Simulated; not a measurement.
# LaGa2 (101): surface energy and levels, part 2 of 3

The task, for LaGa2: cut the (101) surface, relax it and get its surface energy and levels.

DFT PBE, scalar-relativistic, plane waves, PAW. Earlier steps stand in the parts before.

## 6. The slab as cut, atoms at the bulk's places

A dipole layer in the vacuum cancels the field that periodic copies would set up if the slab's two faces differ.

The input, input.yaml:

```yaml
crystal:
  lattice:
    - [4.3323827868, 0.0, 0.0]
    - [-2.1661913934, 5.8282810844, 0.0]
    - [0.0, 0.0, 24.5704358003]
  atoms:
    - { symbol: Ga, position: [0.4226723055, 0.845344611, 0.3052448911] }
    - { symbol: La, position: [0.7072067666, 0.4144135332, 0.324720402] }
    - { symbol: Ga, position: [0.9917412277, 0.9834824555, 0.3441959129] }
    - { symbol: Ga, position: [0.1298790721, 0.2597581443, 0.4220979564] }
    - { symbol: La, position: [0.4144135332, 0.8288270665, 0.4415734673] }
    - { symbol: Ga, position: [0.6989479944, 0.3978959887, 0.4610489782] }
    - { symbol: Ga, position: [0.8370858388, 0.6741716775, 0.5389510218] }
    - { symbol: La, position: [0.1216202999, 0.2432405997, 0.5584265327] }
    - { symbol: Ga, position: [0.406154761, 0.812309522, 0.5779020436] }
    - { symbol: Ga, position: [0.5442926054, 0.0885852108, 0.6558040871] }
    - { symbol: La, position: [0.8288270665, 0.657654133, 0.675279598] }
    - { symbol: Ga, position: [0.1133615276, 0.2267230552, 0.6947551089] }
basis:
  ecutwfc: 420
kpoints:
  mp_grid: { grid: [9, 6, 1] }
hamiltonian:
  xc: pbe
scf:
  occupations: { method: gaussian, width: 0.1 }
output:
  forces: true
  eigenvalues: true
efield:
  axis: 3
  dipole_correction: true
  ramp_width: 0.04
```

Command:

```
> dft run input.yaml --threads 2 --pin off --max-ram 5632MiB --backend cpu --events-out ev --progress --plain --runs-dir out
```

Standard output:

```text
Warning: crystal.symmetry: narrowed to the stabiliser of the k-point mesh — unitary ops 2 → 1; excluded 1 operation that carries a point of the 9×6×1 mesh (shift [0, 0, 0]) off the mesh (the run samples exactly the mesh kpoints.mp_grid names, as under crystal.symmetry.detect: false, and its converged state has the mesh's symmetry, not the crystal's; ε∞, the Born charges and the force constants of a linear response (`dielectric:` by the response, `phonons.method: dfpt`) are averaged over those of the crystal's operations that the state keeps within a tolerance, where `mesh_tensors`, `unaveraged_element` or `gamma_mean_max_change_ev_ang2` stands beside them; a row that `dielectric.field_direction` solves alone is averaged likewise, with nothing beside; a Γ-centred mesh of equal divisions is mapped onto itself by every operation and keeps the whole group, as does a half-shifted one under kpoints.further_shifts: images)
Warning: RAYON_NUM_THREADS=2 ignored (pool sized by the plan → 2); use --threads N
Engine: dft, aarch64-unknown-linux-gnu
Pseudopotentials: kind: paw
Pseudopotential: Ga, paw, valence charge 13, recommended cutoff 420 eV (normal), Ga.paw
Pseudopotential: La, paw, valence charge 11, recommended cutoff 420 eV (normal), La.paw
Functional definition: PBE
  parameter kappa = 0.804
  parameter beta = 0.06672455060314922
  exchange = pbe_x(kappa = kappa, mu = beta*pi^2/3)
  correlation = pbe_c(beta = beta)
Crystal: 12 atoms, lattice volume = 620.412 Å³
Basis set: ecut = 420 eV, 12179 PW (Γ), exchange–correlation on 60×90×360 points (8 copies of the dense FFT grid, shifted against one another)
Bands: 89, of which v1, the nominal top of the filled ones, is band 74 counted from 1 (73 counted from 0)
Symmetry: 1 space group operations
k-points: 28 of 54 (time reversal used)
Non-local potential: Ga, projectors of the file, l = 0: 2, l = 1: 2, l = 2: 3, l = 3: 1
Non-local potential: La, projectors of the file, l = 0: 3, l = 1: 2, l = 2: 2, l = 3: 3
PAW form: soft (Blöchl's): semilocal exchange-correlation on the pseudo side does not see the compensation charge
PAW one-centre angular grid: Ga, 590 points (default); XC on 64 Gauss nodes
PAW one-centre angular grid: La, 590 points (default); XC on 64 Gauss nodes
Initial density: superposition of atomic densities (neutral atoms: chi_scale 0, normalization atom), corrected by the library's trained network
Initial wavefunctions: pseudopotential atomic-orbital guess
Functional: x = pbe(κ = 0.804, μ = 0.2195149727645171), c = pbe(β = 0.06672455060314922)
SCF iter   1: F=—  HF=-55269.992271 eV  |F-HF|=—  |Δ(HF+E_count)|=         —  Δρ=2.21e-3  dr2=5.90e-2  ethr=1.77e-3  p=-0.000 e·Å  D=-4.62e-12 V/Å  ΔV_dip=0.00 eV  dr2_dipole=3.17e-7  V_vac-E_F(+/−)=3.58/3.58 eV  ⟨swp⟩=6.2  Hψ=10053  notcnv=0
efield: sawtooth ramp at fractional position 0.9800 (placed from the atoms, in the widest stretch of the axis that holds none; the zero of the levels goes with the place), width 0.0400; the density the first Hamiltonian is built on has a dipole p = -0.000 e·Å; the dipole correction subtracts the counter field D = -4.62e-12 V/Å, which shifts the + side's vacuum level by +0.00 eV against the − side's; the planar-averaged density in the ramp window peaks in size at 3.1e-5 e/Å³
preconditioner: auto → LDOS  [metal: Δε(μ)=0.026 eV  Ē_g=13.068 eV  σ=0.100 eV  W_gap=0.14  n_scr=90 (ndim 8)  ℏωp=17.6 eV  f_vac=0.480  D(μ)=5.72/eV (n_scr^D=20)  β→1.0]
SCF iter   2: F=—  HF=-55269.978543 eV  |F-HF|=—  |Δ(HF+E_count)|=   1.37e-2  Δρ=1.24e-3  dr2=1.86e-2  ethr=3.99e-5  p=0.000 e·Å  D=9.98e-7 V/Å  ΔV_dip=-0.00 eV  dr2_dipole=2.93e-7  V_vac-E_F(+/−)=3.61/3.61 eV  ⟨swp⟩=2.8  Hψ=5289  notcnv=0  defer=221
SCF iter   3: F=—  HF=-55269.975527 eV  |F-HF|=—  |Δ(HF+E_count)|=   3.02e-3  Δρ=5.25e-4  dr2=3.21e-3  ethr=1.26e-5  p=0.000 e·Å  D=4.29e-6 V/Å  ΔV_dip=-0.00 eV  dr2_dipole=3.22e-8  V_vac-E_F(+/−)=3.60/3.60 eV  ⟨swp⟩=2.2  Hψ=4554  notcnv=0  defer=221
SCF iter   4: F=—  HF=-55269.974743 eV  |F-HF|=—  |Δ(HF+E_count)|=   7.84e-4  Δρ=1.80e-4  dr2=3.10e-4  ethr=2.17e-6  p=0.000 e·Å  D=1.88e-6 V/Å  ΔV_dip=-0.00 eV  dr2_dipole=6.20e-9  V_vac-E_F(+/−)=3.60/3.60 eV  ⟨swp⟩=2.0  Hψ=4236  notcnv=0  defer=221
SCF iter   5: F=—  HF=-55269.974665 eV  |F-HF|=—  |Δ(HF+E_count)|=   7.78e-5  Δρ=6.30e-5  dr2=4.21e-5  ethr=2.09e-7  p=0.000 e·Å  D=5.93e-7 V/Å  ΔV_dip=-0.00 eV  dr2_dipole=5.50e-10  V_vac-E_F(+/−)=3.61/3.61 eV  ⟨swp⟩=2.0  Hψ=4346  notcnv=0  defer=221
SCF iter   6: F=—  HF=-55269.974579 eV  |F-HF|=—  |Δ(HF+E_count)|=   8.58e-5  Δρ=1.81e-5  dr2=5.54e-6  ethr=2.84e-8  p=0.000 e·Å  D=2.42e-7 V/Å  ΔV_dip=-0.00 eV  dr2_dipole=2.50e-12  V_vac-E_F(+/−)=3.61/3.61 eV  ⟨swp⟩=2.0  Hψ=4481  notcnv=0  defer=174
SCF iter   7: F=—  HF=-55269.974580 eV  |F-HF|=—  |Δ(HF+E_count)|=   1.28e-6  Δρ=5.26e-6  dr2=3.50e-7  ethr=3.74e-9  p=0.000 e·Å  D=6.59e-8 V/Å  ΔV_dip=-0.00 eV  dr2_dipole=4.07e-13  V_vac-E_F(+/−)=3.61/3.61 eV  ⟨swp⟩=2.0  Hψ=4251  notcnv=0  defer=174
SCF iter   8: F=-55269.974580 eV  HF=-55269.974580 eV  |F-HF|=8.73e-11  |Δ(HF+E_count)|=   1.51e-7  Δρ=1.99e-6  dr2=3.24e-8  ethr=6.76e-11  p=-0.000 e·Å  D=-2.02e-8 V/Å  ΔV_dip=0.00 eV  dr2_dipole=3.50e-12  V_vac-E_F(+/−)=3.61/3.61 eV  ⟨swp⟩=17.7  Hψ=13709  notcnv=0
SCF 1 converged in 8 iterations: F = -55269.974580 eV  dr2 = 3.24e-8
SCF converged after 8 iterations
Free energy (F): -55269.974580 eV
Harris-Foulkes:  -55269.974580 eV  (|F-HF|=8.73e-11)
Internal energy: -55269.945285 eV  (E = F + TS)
E sigma→0 (E₀):  -55269.959933 eV
Entropy (-TS):   -0.029296 eV (-2.441 meV/atom)
Fermi energy:    3.001556 eV
Dipole field:    D = -0.000001 V/Å  (p = -0.000005 e·Å, saw-weighted, corrected)
Work function:   Φ+ = 3.6110 eV   Φ− = 3.6110 eV
Levels:          The Fermi level and band energies are counted from a zero that moves with the ramp; work functions are not
--- Per-component energies (eV) ---
  E_band       = -1471.590661
  E_kinetic    = 1685.384264
  E_local      = -111654.481675  (includes V_loc(G=0)·N_el)
  E_nonlocal   = 3757.831634
  E_hartree    = 54649.491966
  E_xc         = -1109.706136
  E_vxc        = -1052.769008  (∫ρ·V_xc dr)
  E_paw        = -37553.795084  (= ΣΔE_a)
  E_vpaw       = -3506.540023  (= ΣTr[D̂ρ^β])
  E_aug_tail   = -0.000840  (compensation charges beyond the density's cutoff)
  E_efield     = 0.000000  (sawtooth field / dipole correction)
  E_vefield    = 0.000000  (∫n·V_field dr)
  E_ewald      = 34955.330586
  E_smearing   = -0.029296  (= −TS)
  E_closure    = -0.000000  (closes the sum)
  Σ components = -55269.974580   (vs F -55269.974580, Δ=0.00e0)
--- Forces (eV/Å), atoms counted from 1 ---
  atom   1  Ga    -0.00060524    -0.62938273     0.14911036
  atom   2  La    -0.00344235     0.37736464     0.07952027
  atom   3  Ga     0.00160322    -0.02626579    -0.08033358
  atom   4  Ga     0.00187248     0.19751621     0.01173659
  atom   5  La     0.00283413     0.08157673     0.04711892
  atom   6  Ga    -0.00212346     0.02171674    -0.03055548
  atom   7  Ga     0.00212513    -0.02171621     0.03055663
  atom   8  La    -0.00283456    -0.08157871    -0.04711738
  atom   9  Ga    -0.00187362    -0.19751437    -0.01173468
  atom  10  Ga    -0.00160383     0.02626345     0.08033146
  atom  11  La     0.00344272    -0.37736246    -0.07952248
  atom  12  Ga     0.00060569     0.62938170    -0.14911082
  max |Σ_I F_I| component: 7.96e-7 eV/Å
--- Band table (eV; the first three rows and the last of 28) ---
  k-point 0: bands = ["-30.1073", "-30.1072", "-29.6085", "-29.5927", "-13.8939", "-13.8923", "-13.7691", "-13.7671", "-13.6431", "-13.6429", "-13.4513", "-13.3789", "-13.3662", "-13.2394", "-13.2180", "-13.1817", "-11.5775", "-11.5676", "-11.5322", "-11.5205", "-11.4980", "-11.4728", "-11.4603", "-11.4547", "-11.4530", "-11.4427", "-11.4420", "-11.3975", "-11.3969", "-11.3936", "-11.3922", "-11.3796", "-11.3647", "-11.3552", "-11.3215", "-11.3144", "-11.2839", "-11.2720", "-11.2240", "-11.2134", "-11.2016", "-11.1785", "-11.1740", "-11.1718", "-11.1685", "-11.1654", "-11.1603", "-11.1602", "-11.1547", "-11.1453", "-11.1440", "-11.1276", "-11.1031", "-11.0942", "-11.0797", "-11.0728", "-5.7110", "-5.1255", "-4.4798", "-4.1348", "-1.4690", "-0.5981", "0.5020", "1.2866", "1.5210", "1.6291", "1.6509", "1.8398", "2.3228", "2.3750", "2.3924", "2.4207", "2.6580", "2.6779", "2.9827", "3.3257", "3.4134", "3.9876", "4.2508", "4.2722", "4.3134", "4.4317", "4.4553", "4.4837", "4.4892", "4.4968", "4.5063", "4.5256", "4.5351"]
  k-point 1: bands = ["-30.1072", "-30.1072", "-29.6076", "-29.5935", "-13.8964", "-13.8931", "-13.7792", "-13.7769", "-13.6420", "-13.6418", "-13.4609", "-13.3915", "-13.3559", "-13.2370", "-13.2170", "-13.1791", "-11.5805", "-11.5670", "-11.5327", "-11.5203", "-11.4959", "-11.4730", "-11.4605", "-11.4544", "-11.4523", "-11.4426", "-11.4425", "-11.4050", "-11.3973", "-11.3939", "-11.3936", "-11.3834", "-11.3640", "-11.3512", "-11.3198", "-11.3139", "-11.2831", "-11.2735", "-11.2292", "-11.2140", "-11.2037", "-11.1775", "-11.1743", "-11.1704", "-11.1687", "-11.1626", "-11.1616", "-11.1597", "-11.1526", "-11.1448", "-11.1436", "-11.1262", "-11.1032", "-11.0940", "-11.0798", "-11.0719", "-5.5780", "-5.0234", "-4.4385", "-4.0532", "-1.7106", "-0.6437", "0.5976", "0.8058", "1.4062", "1.5461", "1.9407", "1.9508", "2.2959", "2.4023", "2.4066", "2.5485", "2.5707", "2.7446", "3.0844", "3.3412", "3.7066", "3.9575", "4.1669", "4.2155", "4.3140", "4.3949", "4.4362", "4.4803", "4.4823", "4.4947", "4.5119", "4.5239", "4.5386"]
  k-point 2: bands = ["-30.1070", "-30.1070", "-29.6054", "-29.5955", "-13.9005", "-13.8965", "-13.7992", "-13.7952", "-13.6398", "-13.6396", "-13.4814", "-13.4012", "-13.3508", "-13.2312", "-13.2149", "-13.1741", "-11.5863", "-11.5655", "-11.5337", "-11.5201", "-11.4923", "-11.4735", "-11.4591", "-11.4543", "-11.4513", "-11.4441", "-11.4421", "-11.4150", "-11.4021", "-11.3977", "-11.3941", "-11.3914", "-11.3625", "-11.3467", "-11.3160", "-11.3124", "-11.2790", "-11.2765", "-11.2376", "-11.2142", "-11.2074", "-11.1794", "-11.1752", "-11.1718", "-11.1660", "-11.1633", "-11.1589", "-11.1558", "-11.1490", "-11.1441", "-11.1433", "-11.1236", "-11.1031", "-11.0936", "-11.0798", "-11.0702", "-5.2366", "-4.8143", "-4.4063", "-3.8731", "-2.0630", "-0.8476", "0.1444", "0.6743", "1.0632", "1.7212", "1.9732", "2.1435", "2.2035", "2.4190", "2.4994", "2.5526", "2.8283", "2.8935", "3.2412", "3.4704", "3.9840", "4.0036", "4.0816", "4.2534", "4.3023", "4.3923", "4.3929", "4.4406", "4.4946", "4.4975", "4.5208", "4.5455", "4.5529"]
  k-point 27: bands = ["-30.0967", "-30.0967", "-29.5926", "-29.5865", "-13.8696", "-13.8686", "-13.8493", "-13.8484", "-13.7533", "-13.7525", "-13.4435", "-13.4266", "-13.4210", "-13.3391", "-13.2870", "-13.2660", "-11.6244", "-11.6141", "-11.5904", "-11.5685", "-11.5442", "-11.5311", "-11.5142", "-11.5051", "-11.4589", "-11.4490", "-11.4377", "-11.4201", "-11.4103", "-11.4026", "-11.3657", "-11.3518", "-11.3397", "-11.3320", "-11.3059", "-11.2958", "-11.2956", "-11.2423", "-11.2330", "-11.2157", "-11.1873", "-11.1870", "-11.1794", "-11.1635", "-11.1534", "-11.1508", "-11.1413", "-11.1382", "-11.1327", "-11.1179", "-11.0984", "-11.0639", "-11.0486", "-11.0343", "-11.0217", "-11.0033", "-4.1375", "-3.9217", "-3.7863", "-2.8631", "-2.7501", "-2.3222", "-2.0417", "-1.7195", "1.0911", "1.1896", "1.4426", "2.1085", "2.1527", "2.2771", "2.3381", "2.3746", "2.4595", "2.6657", "2.9300", "3.2376", "3.5502", "4.0256", "4.1909", "4.2868", "4.3745", "4.4327", "4.4451", "4.4714", "4.4931", "4.5017", "4.5284", "4.5425", "4.5443"]
```

Wall time 1.7 min (2 threads of Arm Neoverse V1, shared host); peak memory 1.5 GiB.

From the log: work function 3.61 eV.

Plane-averaged electrostatic potential energy of an electron across the slab, counted from the Fermi level:

(z (Å), V (eV)): (1.64, 3.61), (2.18, 3.61), (2.46, 3.61), (3.00, 3.61), (3.28, 3.61), (3.82, 3.60), (4.37, 3.59), (4.64, 3.57), (5.19, 3.49), (5.46, 3.39), (6.01, 2.88), (6.55, 1.19), (6.83, -0.78), (7.37, -6.34), (7.64, -8.60), (8.19, -9.08), (8.46, -7.31), (9.01, -1.81), (9.56, -0.17), (9.83, -1.87), (10.37, -7.34), (10.65, -9.03), (11.19, -8.32), (11.74, -3.05), (12.01, -0.83), (12.56, -0.83), (12.83, -3.05), (13.38, -8.32), (13.92, -9.03), (14.20, -7.34), (14.74, -1.87), (15.02, -0.17), (15.56, -1.81), (16.11, -7.31), (16.38, -9.08), (16.93, -8.60), (17.20, -6.34), (17.75, -0.78), (18.02, 1.19), (18.56, 2.88), (19.11, 3.39), (19.38, 3.49), (19.93, 3.57), (20.20, 3.59), (20.75, 3.60), (21.29, 3.61), (21.57, 3.61), (22.11, 3.61), (22.39, 3.61), (22.93, 3.61)

(Part 2 of 3 ends here.)
